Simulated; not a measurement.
Method: DFT PBE, scalar-relativistic, plane waves, PAW. Settings: cutoff 420 eV, Γ-centred meshes spaced at most about 0.3 Å⁻¹, and about 0.25 Å⁻¹ or finer for metals (2π included), Gaussian smearing. No spin polarisation in the final relaxations.

Temperature and zero-point effects are left out. All come from trial cells, and lower structures may exist.

Question: Order these relaxed structures of Ga₅BSb₆ by energy, lowest first, with the energy over the lowest of them.
1.

```
CELL_PARAMETERS angstrom
4.26978 0.00000 0.00000
-2.13489 3.69774 0.00000
0.00000 0.00000 21.22986
ATOMIC_POSITIONS crystal
Ga 0.66667 0.33333 0.17200
Ga 0.66667 0.33333 0.82868
Ga 0.33333 0.66667 0.00035
Ga 0.33333 0.66667 0.34356
Ga 0.33333 0.66667 0.65723
B 0.66667 0.33333 0.50225
Sb 0.66667 0.33333 0.29836
Sb 0.66667 0.33333 0.61158
Sb 0.66667 0.33333 0.95517
Sb 0.33333 0.66667 0.12677
Sb 0.33333 0.66667 0.47038
Sb 0.33333 0.66667 0.78349
```

2.

```
CELL_PARAMETERS angstrom
4.26531 0.00000 0.00000
0.00000 4.26531 0.00000
0.00000 0.00000 18.34899
ATOMIC_POSITIONS crystal
Ga 0.00000 0.00000 0.65333
Ga 0.50000 0.50000 0.82650
Ga 0.00000 0.00000 0.00000
Ga 0.50000 0.50000 0.17350
Ga 0.00000 0.00000 0.34667
B 0.50000 0.50000 0.50000
Sb 0.50000 0.00000 0.73971
Sb 0.00000 0.50000 0.91323
Sb 0.50000 0.00000 0.08677
Sb 0.00000 0.50000 0.26029
Sb 0.50000 0.00000 0.43371
Sb 0.00000 0.50000 0.56629
```

Answer: 2 (0 meV/atom), 1 (24 meV/atom). Forms: 2 Ga and B ordered on zinc blende sites, P-4m2; 1 Ga and B ordered on wurtzite sites, P3m1. Counting Sb atoms around B and Ga (those within 1.25 times the shortest such distance or 1.15 times the sum of covalent radii; a plus sign parts nearer from farther groups): cell 2 has Ga 4, B 4; cell 1 has Ga 4, B 1+3.

Spin–orbit coupling, which can matter for Sb, is left out. Cells relaxed within their symmetry can be saddle points. Some candidate types were left out of the draw beforehand, so a known form may be missing.

Run times: of two of the runs behind this (PBE cell relaxation; inputs of 12 atoms), the shorter took 6.5 min of wall time and the longer 11 min, on one thread of Intel Xeon Platinum 8488C (Sapphire Rapids). Launch command: `dft run input.yaml --threads 1 --pin off --max-ram 2560MiB --backend cpu --events-out ev --progress --plain --runs-dir out`. The hosts were shared with other jobs. The program was a development build.
